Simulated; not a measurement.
input.yaml

```yaml
crystal:
  lattice:
    - [2.2547941531, 0.0, 0.0]
    - [-1.1273970766, 1.9527090169, 0.0]
    - [0.0, 0.0, 7.1780674534]
  atoms:
    - { symbol: Be, position: [0.0, 1.0, 1.0] }
    - { symbol: Be, position: [0.0, 0.0, 0.5] }
    - { symbol: Be, position: [0.3333333333, 0.6666666667, 0.25] }
    - { symbol: Be, position: [0.6666666667, 0.3333333333, 0.75] }
hamiltonian:
  xc: pbe
  pseudopotentials:
    kind: paw
    paw:
      Be: "pseudopotentials/Be.paw"
basis:
  ecutwfc: 420
  fft_grid_basis: typed
kpoints:
  mp_grid: { grid: [21, 21, 6], shift: [0, 0, 0] }
magnetization:
  spin_polarized: false
scf:
  occupations: { method: fermi_dirac, width: 0.1 }
```

Output

```
Engine: dft, x86_64-unknown-linux-gnu
Pseudopotentials: kind: paw
Pseudopotential: Be, paw, valence charge 2, recommended cutoff 420 eV (normal) 
Functional definition: PBE
  parameter kappa = 0.804
  parameter beta = 0.06672455060314922
  exchange = pbe_x(kappa = kappa, mu = beta*pi^2/3)
  correlation = pbe_c(beta = beta)
Crystal: 4 atoms, lattice volume = 31.605 Å³
Basis set: ecut = 420 eV, 635 PW (Γ)
Bands: 8, of which v1, the nominal top of the filled ones, is band 4 counted from 1 (3 counted from 0)
Symmetry: 24 space group operations
Space group: P63/mmc (ITA 194), of the structure as read, at distance tolerance 3.2e-5 Å
k-points: 192 of 2646
Non-local potential: Be, projectors of the file, l = 0: 2, l = 1: 2, l = 2: 1
PAW form: soft (Blöchl's): semilocal exchange-correlation on the pseudo side does not see the compensation charge
PAW one-centre angular grid: Be, 110 points (default); XC on 64 Gauss nodes
Initial density: superposition of atomic densities (neutral atoms: chi_scale 0, normalization atom), corrected by the library's trained network
Initial wavefunctions: pseudopotential atomic-orbital guess
Functional: x = pbe(κ = 0.804, μ = 0.2195149727645171), c = pbe(β = 0.06672455060314922)
SCF iter   1: F=—  HF=-370.931310 eV  |F-HF|=—  |Δ(HF+E_count)|=         —  Δρ=1.61e-3  dr2=1.17e-3  ethr=1.77e-3  ⟨swp⟩=5.3  Hψ=11272  notcnv=0
SCF iter   2: F=—  HF=-370.931097 eV  |F-HF|=—  |Δ(HF+E_count)|=   2.13e-4  Δρ=9.56e-4  dr2=4.02e-4  ethr=1.47e-5  ⟨swp⟩=1.1  Hψ=3117  notcnv=0
SCF iter   3: F=—  HF=-370.930956 eV  |F-HF|=—  |Δ(HF+E_count)|=   1.41e-4  Δρ=4.22e-5  dr2=4.35e-7  ethr=5.02e-6  ⟨swp⟩=2.2  Hψ=2132  notcnv=0
SCF iter   4: F=—  HF=-370.930956 eV  |F-HF|=—  |Δ(HF+E_count)|=   1.39e-7  Δρ=6.87e-6  dr2=3.83e-8  ethr=5.44e-9  ⟨swp⟩=2.4  Hψ=2279  notcnv=0
iter 5 did not close the SCF: its close was put off for the readings that it lacked (scf_convergence_deferred on its scf_iter line)
SCF iter   5: F=-370.930956 eV  HF=-370.930956 eV  |F-HF|=3.17e-10  |Δ(HF+E_count)|=   1.50e-8  Δρ=8.65e-7  dr2=4.46e-10  ethr=4.78e-10  ⟨swp⟩=2.0  Hψ=2119  notcnv=0
SCF iter   6: F=-370.930956 eV  HF=-370.930956 eV  |F-HF|=1.71e-13  |Δ(HF+E_count)|=  1.32e-10  Δρ=1.25e-7  dr2=3.27e-12  ethr=5.58e-12  ⟨swp⟩=1.0  Hψ=4447  notcnv=0
SCF 1 converged in 6 iterations: F = -370.930956 eV  dr2 = 3.27e-12
SCF converged after 6 iterations
Free energy (F): -370.930956 eV
Harris-Foulkes:  -370.930956 eV  (|F-HF|=1.71e-13)
Internal energy: -370.920172 eV  (E = F + TS)
E sigma→0 (E₀):  -370.925564 eV
Entropy (-TS):   -0.010784 eV (-2.696 meV/atom)
Fermi energy:    8.291633 eV
--- Per-component energies (eV) ---
  E_band       = 24.722578
  E_kinetic    = 84.389592
  E_local      = 11.440824  (includes V_loc(G=0)·N_el)
  E_nonlocal   = 17.625258
  E_hartree    = 0.132584
  E_xc         = -79.198146
  E_vxc        = -83.311767  (∫ρ·V_xc dr)
  E_paw        = -238.277651  (= ΣΔE_a)
  E_vpaw       = -5.686495  (= ΣTr[D̂ρ^β])
  E_aug_tail   = -0.000003  (compensation charges beyond the density's cutoff)
  E_ewald      = -167.032630
  E_smearing   = -0.010784  (= −TS)
  E_closure    = 0.000000  (closes the sum)
  Σ components = -370.930956   (vs F -370.930956, Δ=0.00e0)
```

Run time: the run behind this (4 atoms in its input) took 3.5 s (wall time) on one thread (processor not recorded). The program was a development build.
